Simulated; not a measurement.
This is a relaxation of cell and atoms with the program on ZnGeAs2, ordered on the wurtzite lattice (P3m1) with 8 atoms a cell; the level of theory is r2SCAN+rVV10. The starting cell comes from a relaxation with PBEsol.

```yaml
crystal:
  lattice:
    - [4.0020215956, 0.0, 0.0]
    - [-2.0010107978, 3.4658523683, 0.0]
    - [0.0, 0.0, 13.1489154853]
  atoms:
    - { symbol: Zn, position: [0.3333333333, 0.6666666667, 0.0011062163] }
    - { symbol: Ge, position: [0.3333333333, 0.6666666667, 0.5009453393] }
    - { symbol: Zn, position: [0.6666666667, 0.3333333333, 0.2297175874] }
    - { symbol: Ge, position: [0.6666666667, 0.3333333333, 0.7664418941] }
    - { symbol: As, position: [0.3333333333, 0.6666666667, 0.1860425266] }
    - { symbol: As, position: [0.3333333333, 0.6666666667, 0.6900363104] }
    - { symbol: As, position: [0.6666666667, 0.3333333333, 0.4267514565] }
    - { symbol: As, position: [0.6666666667, 0.3333333333, 0.9489586694] }
kpoints:
  mp_grid: { grid: [6, 6, 2] }
hamiltonian:
  xc: r2scan
  dispersion: rvv10
scf:
  occupations: { method: fermi_dirac, width: 0.03 }
relax:
  f_tol: 0.01
  cell: {}
  max_steps: 120
output:
  write_density: true
  write_potential: true
  elf: true
  volumetric_format: npy
```

The trajectory has 5 recorded frames, each with positions in Å and forces in eV/Å. Some frames, the last among them, repeat a geometry solved again on a basis re-selected at its cell; pressure is positive in compression.

Step 1: energy 0.0 meV/atom from step 1, largest force component 0.238 eV/Å, pressure -0.11 GPa
```xyz
8
Lattice="4.0020 0.0000 0.0000 -2.0010 3.4659 0.0000 0.0000 0.0000 13.1489" Properties=species:S:1:pos:R:3:forces:R:3 pbc="T T T"
Zn    0.0000    2.3106    0.0145    0.0000    0.0000    0.0528
Ge    0.0000    2.3106    6.5869    0.0000    0.0000    0.0200
Zn    2.0010    1.1553    3.0205    0.0000    0.0000   -0.0494
Ge    2.0010    1.1553   10.0779    0.0000    0.0000    0.1455
As    0.0000    2.3106    2.4463    0.0000    0.0000   -0.0274
As    0.0000    2.3106    9.0732    0.0000    0.0000   -0.0489
As    2.0010    1.1553    5.6113    0.0000    0.0000    0.1451
As    2.0010    1.1553   12.4778    0.0000    0.0000   -0.2377
```

Q: Estimate where the relaxation ends.

A:
Step 2: energy -0.7 meV/atom from step 1, largest force component 0.082 eV/Å, pressure -0.03 GPa
```xyz
8
Lattice="3.9989 0.0000 0.0000 -1.9995 3.4632 0.0000 0.0000 0.0000 13.1624" Properties=species:S:1:pos:R:3:forces:R:3 pbc="T T T"
Zn    0.0000    2.3088    0.0075    0.0000    0.0000    0.0548
Ge    0.0000    2.3088    6.6075    0.0000    0.0000    0.0204
Zn    1.9995    1.1544    3.0277    0.0000    0.0000   -0.0289
Ge    1.9995    1.1544   10.0844    0.0000    0.0000    0.0358
As    0.0000    2.3088    2.4411    0.0000    0.0000   -0.0193
As    0.0000    2.3088    9.0826    0.0000    0.0000   -0.0128
As    1.9995    1.1544    5.6423    0.0000    0.0000    0.0318
As    1.9995    1.1544   12.4659    0.0000    0.0000   -0.0818
```

Step 3: energy -0.8 meV/atom from step 1, largest force component 0.015 eV/Å, pressure +0.01 GPa
```xyz
8
Lattice="3.9980 0.0000 0.0000 -1.9990 3.4624 0.0000 0.0000 0.0000 13.1664" Properties=species:S:1:pos:R:3:forces:R:3 pbc="T T T"
Zn    0.0000    2.3082    0.0102    0.0000    0.0000    0.0148
Ge    0.0000    2.3082    6.6173    0.0000    0.0000   -0.0087
Zn    1.9990    1.1541    3.0256    0.0000    0.0000   -0.0129
Ge    1.9990    1.1541   10.0847    0.0000    0.0000   -0.0010
As    0.0000    2.3082    2.4391    0.0000    0.0000    0.0019
As    0.0000    2.3082    9.0865    0.0000    0.0000    0.0005
As    1.9990    1.1541    5.6524    0.0000    0.0000    0.0059
As    1.9990    1.1541   12.4582    0.0000    0.0000   -0.0005
```

Step 4: energy -0.8 meV/atom from step 1, largest force component 0.004 eV/Å, pressure 0.00 GPa
```xyz
8
Lattice="3.9984 0.0000 0.0000 -1.9992 3.4627 0.0000 0.0000 0.0000 13.1663" Properties=species:S:1:pos:R:3:forces:R:3 pbc="T T T"
Zn    0.0000    2.3085    0.0133    0.0000    0.0000    0.0000
Ge    0.0000    2.3085    6.6156    0.0000    0.0000    0.0029
Zn    1.9992    1.1542    3.0230    0.0000    0.0000   -0.0042
Ge    1.9992    1.1542   10.0848    0.0000    0.0000   -0.0034
As    0.0000    2.3085    2.4405    0.0000    0.0000    0.0030
As    0.0000    2.3085    9.0855    0.0000    0.0000    0.0040
As    1.9992    1.1542    5.6521    0.0000    0.0000   -0.0035
As    1.9992    1.1542   12.4585    0.0000    0.0000    0.0012
```

Step 5: energy -0.8 meV/atom from step 1, largest force component 0.004 eV/Å, pressure 0.00 GPa
```xyz
8
Lattice="3.9984 0.0000 0.0000 -1.9992 3.4627 0.0000 0.0000 0.0000 13.1663" Properties=species:S:1:pos:R:3:forces:R:3 pbc="T T T"
Zn    0.0000    2.3085    0.0133    0.0000    0.0000    0.0000
Ge    0.0000    2.3085    6.6156    0.0000    0.0000    0.0029
Zn    1.9992    1.1542    3.0230    0.0000    0.0000   -0.0042
Ge    1.9992    1.1542   10.0848    0.0000    0.0000   -0.0034
As    0.0000    2.3085    2.4405    0.0000    0.0000    0.0030
As    0.0000    2.3085    9.0855    0.0000    0.0000    0.0040
As    1.9992    1.1542    5.6521    0.0000    0.0000   -0.0035
As    1.9992    1.1542   12.4585    0.0000    0.0000    0.0012
```

In 4 steps the volume changed by 0.0 %; between the first SCF and the last, each on a basis chosen for its cell, the energy fell by 0.8 meV an atom. At the end: it is trigonal, P3m1 (No. 156); conventional cell a = 3.998 Å, c = 13.166 Å, 22.79 Å³ an atom. Zn has 4 As at 2.42–2.43 Å; Ge has 4 As at 2.47–2.50 Å; Zn has 4 As at 2.38–2.63 Å; Ge has 4 As at 2.37–2.52 Å; As has 4 Zn at 2.38–2.43 Å; As has 4 Ge at 2.47–2.52 Å; As has 3 Ge at 2.50 Å and 1 Zn at 2.63 Å; As has 1 Ge at 2.37 Å and 3 Zn at 2.42 Å.

Run as `dft run input.yaml --threads 4 --pin off --max-ram 4608MiB --backend cpu --events-out ev --progress --plain --runs-dir out`.

Q: What wall time did it need on 4 threads of Arm Neoverse V1 (shared host), load about 0.3 per core, and how much host memory at the peak?

A: About 63 s, with a peak of 1.2 GiB.

Simulation only: spin-unpolarised, and no claim that this is the phase found in nature.
